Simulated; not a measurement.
**Electrostatic potentials at the O nuclei in SiP2O7 at a changed volume**

Cell: an entry of the Crystallography Open Database (COD), relaxed with PBE at fixed cell and then changed (volume scaled by 0.99, ions relaxed).

Space group P6_3/m (No. 176); a = 4.7000, c = 11.8771 Å, γ = 120.00°.

| site | Wyckoff | site symmetry | x | y | z |
| --- | --- | --- | --- | --- | --- |
| Si | 2b | -3.. | 0.0000 | 0.0000 | 0.0000 |
| P | 4f | 3.. | 0.6667 | 0.3333 | 0.3809 |
| O7 | 12i | 1 | 0.9478 | 0.2761 | 0.0869 |
| O13 | 2d | -6.. | 0.6667 | 0.3333 | 0.2500 |

One atom of each set is listed.

Computed with an electronic-structure code: DFT, PBE, plane waves and PAW (field gradients read without the response of the frozen cores, which leaves them typically 4 to 6 % off), scalar-relativistic, 420 eV cutoff, Γ-centred 5×5×2 k-points, Fermi–Dirac smearing 0.02 eV.

The potential at a nucleus is that of all electrons and the other nuclei. A higher potential binds the core electrons more strongly, so differences between sites of one element are the initial-state part of core-level shifts.

**Question.** Rank the O sites by the potential at the nucleus, lowest first, and give each against the lowest.
A. O7: 1 P at 1.52 Å, 1 Si at 1.77 Å, angle 137°
B. O13: 2 P at 1.55 Å, angle 180°

**Answer.** A (0.00 V), B (1.07 V).

At this changed cell the PBE pressure is 6 GPa.

Cost: the run behind this (20 atoms in its input) took 19 s of wall time on one thread of AMD EPYC 9R14 (Zen 4), with a peak memory of 0.56 GiB. Command: `dft run input.yaml --threads 1 --pin off --max-ram 3072MiB --backend cpu --events-out ev --progress --plain --runs-dir out`. The host was shared, and the program was a development build.
